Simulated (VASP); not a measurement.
ZrS2: single point with PBE

Crystal: ZrS2.

```
Zr S
1.0
     4.27540    0.00000    0.00000
    -2.13770    3.70261    0.00000
     0.00000    0.00000    3.60900
Zr S
1 2
Direct
  0.65342 0.32784 0.50393
  0.99882 0.99648 0.49912
  0.33121 0.65749 0.01740
```

The cell was built by a generator and needn't be a form met in nature.

The cell isn't the ideal one: atoms moved at random, drawn with an rms of 0.05 Å.

| Quantity | Value |
| --- | --- |
| Program | VASP 6.6.1 |
| Task | single point |
| Functional | PBE |
| Potentials or basis | VASP PAW PBE potentials, release 64 (Zr_sv, S) |
| Cutoff | 520 eV |
| k mesh | 7 × 7 × 7 |
| Occupations | fermi-dirac, width 0.05 eV |
| Spin | no spin polarisation |
| Further INCAR settings | ALGO = Normal; EDIFF = 1e-07; NBANDS = 19 |

```yaml
Pressure: 0.1 GPa
Largest_force: 0.539 eV/Å
Band_gap_on_the_k_mesh: 0.08 eV, indirect (least direct gap 0.09 eV)
```

Forces in eV/Å, atoms in the order of the input:
```
Zr   0.504  0.109  0.056
S   -0.501 -0.194  0.035
S   -0.002  0.085 -0.092
```

Stress tensor (GPa, compression positive):
```
 0.06  2.16  0.08
 2.16  0.00 -0.02
 0.08 -0.02  0.31
```

Levels at points of the mesh, in eV from the valence-band top:
```tsv
k point	band 9	band 10	band 11	band 12	band 13	band 14	band 15	band 16
(0.00, 0.00, 0.00)	-2.87	-1.23	-1.05	-0.93	0.89	1.71	1.74	4.57
```

Run time: 58 s on 1 thread of Intel(R) Xeon(R) 6975P-C (Granite Rapids) (shared host), peak memory 0.3 GiB.

Caveat: an odd mesh through Γ misses points on the zone boundary, where band edges often lie.
